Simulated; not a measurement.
## LaTiO₃ (perovskite structure)

The computed numbers are results of PBE+U (U_eff = 3 eV on Ti 3d), scalar-relativistic (collinear spin) in a plane-wave PAW code at 420 eV, Γ-centred 6×6×6 mesh, 0.05 eV Gaussian smearing. The datasets are the program's generated set soft_2.

```xyz
5
Lattice="3.9944 0.0000 0.0000 0.0000 3.9944 0.0000 0.0000 0.0000 3.9944" Properties=species:S:1:pos:R:3 pbc="T T T"
La    0.0000    0.0000    0.0000
Ti    1.9972    1.9972    1.9972
O     0.0000    1.9972    1.9972
O     1.9972    1.9972    0.0000
O     1.9972    0.0000    1.9972
```

The start was a prototype's sites filled with these elements; the Crystallography Open Database holds the compound in this structure. The ideal cubic cell shuts out tilts of the octahedra, which such structures often take.

Magnetic state: ferromagnetic, site spin moments La 0.10; Ti 0.60 μB.

The run above is the reference. The same cell was run again with other input settings; several of them aren't fit for production, so the rows show the settings' effect and aren't properties of the material.

| keys changed | outcome | ΔE (meV/atom) | P (GPa) | gap on the mesh (eV) | cell moment (μB) | largest force component (eV/Å) | SCF iterations | rough core-seconds | new warnings |
| --- | --- | --- | --- | --- | --- | --- | --- | --- | --- |
| none (reference) | converged | 0.0 | -0.1 | metal | 0.98 | 0.000 | – | – | – |
| scf.algorithm: "density_mixing" | converged | 8.0 | -2.6 | metal | 0.98 | 0.000 | 24 | 19 | – |
| hamiltonian.xc: "pbe" → "revpbe"; kpoints.mp_grid.grid: [6, 6, 6] → [5, 5, 5]; kpoints.mp_grid.shift: [0.5, 0.5, 0.5] | converged | – | 2.8 | metal | 1.00 | 0.000 | 41 | 130 | reached outside group |

ΔE is the energy with the smearing extrapolated to zero. It is left out where the change alters the Hamiltonian or the spin treatment. The varied runs start from atomic densities (corrected by the program's trained start where that serves), with the default search for lower states unless a row changes it, while the reference went on from a saved state, so a magnet may end in another state whatever the setting.

Question: What happens with these changes: scf.lower_state_search: "off"?

Answer: outcome converged, ΔE (meV/atom) 8.0, P (GPa) -2.6, gap on the mesh (eV) metal, cell moment (μB) 0.98, largest force component (eV/Å) 0.000, SCF iterations 21, rough core-seconds 14.

Question: What happens with these changes: basis.ecutwfc: 420 → "350 eV"; hamiltonian.hubbard: {"sites": [{"species": "Ti", "l": "d", "u_eff": 3.0}]} → {"sites": [{"species": "Ti", "l": "d", "u_eff": 4.0}], "double_counting": "fll"}?

Answer: outcome converged, P (GPa) 1.9, gap on the mesh (eV) metal, cell moment (μB) 0.98, largest force component (eV/Å) 0.000, SCF iterations 38, rough core-seconds 180, new warnings cutoff below recommended; reached outside group.

5 further runs (cut off, refused for memory, with changed atoms or starts, or in doubt) are left out.

Of the reference: Open d and f shells can converge to several self-consistent states; this is the one that the run reached. These numbers lack spin–orbit coupling. The order of the orbitals lowers the symmetry, along an axis that is one of several equivalent ones. Site moments are of spin, integrated over atomic spheres. Only parallel moments were tried, so the real magnetic order may be another. The relaxed cell is 6 % larger in volume than the cell of this structure in the Crystallography Open Database (12.05 Å³/atom, 1954).
